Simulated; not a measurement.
Computed with DFT PBE, scalar-relativistic, plane waves, PAW. Settings: cutoff 420 eV, Γ-centred meshes spaced at most about 0.3 Å⁻¹, and about 0.25 Å⁻¹ or finer for metals (2π included), Gaussian smearing. No spin polarisation.

Each guess is relaxed in cell and atoms at zero pressure, on a coarse mesh first where it starts far from rest and then on a converged one. The steps can't lower the symmetry of the start, but it can rise. Energies are static (0 K, no zero-point motion).

Two unrelaxed guesses for GaSbTe₂S:

A.

```xyz
5
Lattice="3.2980 0.0000 0.0000 0.0000 7.1047 0.0000 0.0000 0.0000 7.1662" Properties=species:S:1:pos:R:3 pbc="T T T"
Ga    1.6490    0.0000    0.0000
Sb    1.6490    3.5523    0.0000
Te    1.6490    1.6366    0.0000
Te    1.6490    5.4681    0.0000
S     0.0000    3.5523    3.5831
```

B.

```xyz
5
Lattice="4.4992 0.0000 0.0000 0.0000 4.4992 0.0000 0.0000 0.0000 7.5452" Properties=species:S:1:pos:R:3 pbc="T T T"
Ga    2.2496    2.2496    7.4258
Sb    0.0000    0.0000    2.9081
Te    2.2496    0.0000    3.5106
Te    0.0000    2.2496    3.5106
S     0.0000    0.0000    6.5284
```

Question: Where do they end, and which end is lower?

Answer: B ends lower, by 34 meV/atom. A: Pmmm at 33.6 Å³/atom → Pmmm at 32.8 Å³/atom; B: P4mm at 30.5 Å³/atom → P4mm at 34.0 Å³/atom. The shortest distance is 2.67 Å (Ga–Te) in the end of A and 2.36 Å (Sb–S) in the end of B. End of A. Conventional cell: a = 3.393 Å, b = 4.196 Å, c = 11.510 Å. Ga has 2 Te at 2.67 Å; around Sb lie 4 S at 2.70 Å, 2 Te at 3.08 Å and 2 Sb at 3.39 Å; around Te lie 1 Ga at 2.67 Å, 1 Sb at 3.08 Å and 2 Te at 3.39 Å; S has 4 Sb at 2.70 Å. End of B. Conventional cell: a = 4.675 Å, c = 7.767 Å. Ga is surrounded by 4 Te at 3.35 Å and 4 S at 3.40 Å; Sb has 1 S at 2.36 Å and 4 Te at 3.20 Å; Te has 2 Sb at 3.20 Å, 4 Te at 3.31 Å and 2 Ga at 3.35 Å; S is surrounded by 1 Sb at 2.36 Å and 4 Ga at 3.40 Å.

Cells without such a test can be saddle points. Shaken at random and relaxed again, the end of A falls into a cell with space group Pm (No. 6), 285 meV/atom lower and the lowest form computed, so it is a saddle point or a shallow minimum. Even the lowest of the cells shown lies +0.17 eV/atom against the elements. No dispersion correction is applied, so the spacing and binding between layers, chains or molecules are poorly described (P4mm), and this can change margins and order among such cells. These runs have no spin–orbit coupling, which can matter for Sb and Te. Some candidate types were left out of the draw beforehand, so a known form may be missing.
